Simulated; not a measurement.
Method: DFT PBE, scalar-relativistic, plane waves, PAW. Settings: cutoff 420 eV, Γ-centred meshes spaced at most about 0.3 Å⁻¹, and about 0.25 Å⁻¹ or finer for metals (2π included), Gaussian smearing. No spin polarisation.

Each guess is relaxed in cell and atoms at zero pressure, on a coarse mesh first where it starts far from rest and then on a converged one. The steps can't lower the symmetry of the start, but it can rise. Energies are static (0 K, no zero-point motion).

Two unrelaxed guesses for La4TaRh:

A.

```xyz
6
Lattice="5.6898 0.0000 0.0000 0.0000 5.6898 0.0000 0.0000 0.0000 5.6898" Properties=species:S:1:pos:R:3 pbc="T T T"
La    1.4950    1.4950    1.4950
La    4.1948    4.1948    1.4950
La    4.1948    1.4950    4.1948
La    1.4950    4.1948    4.1948
Ta    0.0000    0.0000    0.0000
Rh    2.8449    2.8449    2.8449
```

B.

```xyz
6
Lattice="0.0000 4.2388 4.2388 4.2388 0.0000 4.2388 4.2388 4.2388 0.0000" Properties=species:S:1:pos:R:3 pbc="T T T"
La    3.1674    5.3101    5.3101
La    3.1674    3.1674    3.1674
La    5.3101    3.1674    5.3101
La    5.3101    5.3101    3.1674
Ta    6.3582    6.3582    6.3582
Rh    0.0000    0.0000    0.0000
```

Question: Where do they end, and which end is lower?

Answer: A ends lower, by 0.39 eV/atom. A: P-43m at 30.7 Å³/atom → P-43m at 38.2 Å³/atom; B: F-43m at 25.4 Å³/atom → F-43m at 27.9 Å³/atom. Counting all near atoms (those within 1.25 times the shortest distance at each site; a plus sign parts nearer from farther groups), the end of A has La 2, Ta 4, Rh 4 and the end of B has La 6+6, Ta 16, Rh 16. End of A. Conventional cell: a = 6.121 Å. La has 1 Ta at 2.65 Å, 1 Rh at 2.65 Å and 12 La at 4.32–4.33 Å; Ta is surrounded by 4 La at 2.65 Å; Rh has 4 La at 2.65 Å. End of B. Conventional cell: a = 8.750 Å. Around La lie 6 La at 3.08–3.11 Å, 3 Rh at 3.63 Å and 3 Ta at 3.63 Å; Ta is surrounded by 12 La at 3.63 Å and 4 Rh at 3.79 Å; around Rh lie 12 La at 3.63 Å and 4 Ta at 3.79 Å.

Ends held by symmetry can be saddle points. Neither end is the lowest form computed: that has space group P6/mmm (No. 191) and lies 253 meV/atom below the better end. Even the lowest of the cells shown lies +0.55 eV/atom against the elements. Spin–orbit coupling, which can matter for Ta, is left out. Some types were kept out of the candidates beforehand, so the set may lack a known form.
